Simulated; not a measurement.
## Structures of HgO3: which is lowest?

Plane-wave DFT with scalar-relativistic PAW potentials, cutoff 420 eV, Γ-centred meshes chosen by cell and gap, Gaussian smearing with energies taken to zero width. Every cell was relaxed (cell and atoms) in a run of its own, within the symmetry of its start. Functional: PBE.

Relaxed structures (starts from databases or built by putting these elements on another compound's sites):
A. Pm-3m, 4 atoms in the computed cell, a = 4.171 Å; sites (symmetry × multiplicity) Hg m-3m × 1, O 4/mm.m × 3; start: built
B. P6_3/mmc, 8 atoms in the computed cell, a = 4.416 Å, c = 6.174 Å; sites (symmetry × multiplicity) Hg -6m2 × 2, O mm2 × 6; start: built
C. R-3c, 8 atoms in the computed cell, a = 4.568 Å, c = 16.209 Å; sites (symmetry × multiplicity) Hg -3. × 6, O .2 × 18; start: built

Problem. Rank them by energy. Could pressure change the order?

Solution.
| structure | group | E − E(lowest) (meV/atom) | V (Å³/atom) | gap on mesh (eV) |
| --- | --- | --- | --- | --- |
| C | R-3c | 0.0 | 12.21 | 0.00 |
| B | P6_3/mmc | 251 | 13.03 | 0.00 |
| A | Pm-3m | 376 | 18.14 | 0.00 |

C is lowest, 251 meV/atom under B. The lowest is also the densest of these, so pressure wouldn't bring one of the others in at first order. Other structures may lie lower than all of these, and vibrations aren't counted.

Spin-orbit coupling is left out, which matters for the bands of heavy elements.

Time and hardware: 3 timed runs behind this (PBE cell relaxation; inputs of 4 to 8 atoms) took 55 s to 6.7 min of wall time each, on one thread of Arm Neoverse V1. Launch command: `dft run input.yaml --threads 1 --pin off --max-ram 2560MiB --backend cpu --events-out ev --progress --plain --runs-dir out`. The hosts were shared, so the times are rough. The program was a development build.
